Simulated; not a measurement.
Theory: DFT PBE, scalar-relativistic, plane waves, PAW. All cells share a 420 eV cutoff and Γ-centred k meshes spaced at most about 0.3 Å⁻¹ (about 0.25 or finer for metals, 2π included). No spin polarisation.

Temperature and zero-point effects are left out.

Two relaxed structures of ScAl3P2:

A.

```yaml
crystal:
  lattice:
    - [0.00000, 3.90154, 3.97045]
    - [3.44120, 0.00000, 3.97045]
    - [3.44120, 3.90154, 0.00000]
  atoms:
    - { symbol: Sc, position: [0.75101, 0.75101, 0.24899] }
    - { symbol: Al, position: [0.62104, 0.25619, 0.74381] }
    - { symbol: Al, position: [0.25619, 0.62104, 0.37896] }
    - { symbol: Al, position: [0.11876, 0.11876, 0.88124] }
    - { symbol: P, position: [0.20965, 0.20965, 0.29035] }
    - { symbol: P, position: [0.70965, 0.70965, 0.79035] }
```

B.

```yaml
crystal:
  lattice:
    - [5.34834, 0.00000, 0.00000]
    - [-2.67417, 4.63180, 0.00000]
    - [0.00000, 0.00000, 4.12846]
  atoms:
    - { symbol: Sc, position: [0.00000, 0.00000, 0.00000] }
    - { symbol: Al, position: [0.50000, 0.00000, 0.50000] }
    - { symbol: Al, position: [0.00000, 0.50000, 0.50000] }
    - { symbol: Al, position: [0.50000, 0.50000, 0.50000] }
    - { symbol: P, position: [0.66667, 0.33333, 0.00000] }
    - { symbol: P, position: [0.33333, 0.66667, 0.00000] }
```

Question: Which is lower in energy, and by how much?

Answer: A is lower, by 209 meV/atom. A has space group Fmm2 (No. 42), 17.8 Å³/atom and no gap on its mesh; B has space group P6/mmm (No. 191), 17.0 Å³/atom and no gap. Counting P atoms around Al and Sc (those within 1.25 times the shortest such distance or 1.15 times the sum of covalent radii, 1.27 where that leaves under three; a plus sign parts nearer from farther groups; the shortest distance is added where it exceeds 1.18 times the sum of covalent radii; a slash parts the counts of unlike sites), A has Sc 4, Al 2+2/4 from 2.7 Å and B has Sc 6, Al 4. The lower one is the more open, so pressure narrows the difference. Origin: A, invented, then shaken at random and relaxed again; B, invented. The lowest form computed isn't among them: it has space group P-4m2 (No. 115), 16.6 Å³/atom and lies 19 meV/atom below the best shown.

Cells relaxed within their symmetry can be saddle points. Some types were kept out of the candidates beforehand, so the set may lack a known form.
